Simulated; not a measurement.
**Equation of state of lithium, diamond**

Computed with an electronic-structure code, DFT, BLYP, plane waves (420 eV) with PAW, scalar-relativistic. The PAW files were generated under PBE, with cores re-solved for the functional.

The cell is scaled uniformly from the relaxed one, with fractional coordinates and shape fixed. Energies are extrapolated to zero smearing, pressures are those at the given smearing. Magnetic state: spin not included.

| V (Å³/atom) | E − E₀ (meV/atom) | P (GPa) |
| --- | --- | --- |
| 24.636 | 5.0 | 0.59 |
| 25.755 | 2.1 | 0.38 |
| 26.875 | 0.5 | 0.19 |
| 27.995 | 0.0 | 0.04 |
| 29.115 | 0.5 | -0.09 |
| 30.235 | 1.9 | -0.21 |
| 31.354 | 3.9 | -0.30 |

(1) Fit a third-order Birch-Murnaghan equation.

Answers

(1) V₀ = 27.93 Å³/atom, B₀ = 3.5 GPa, B₀′ = 3.0.

Run times: 7 timed runs behind this (BLYP equation of state; inputs of 2 atoms) took 0.63 to 0.85 s of wall time each (median 0.68 s), on 2 threads of Arm Neoverse V1. The hosts were shared, and the program was a development build.
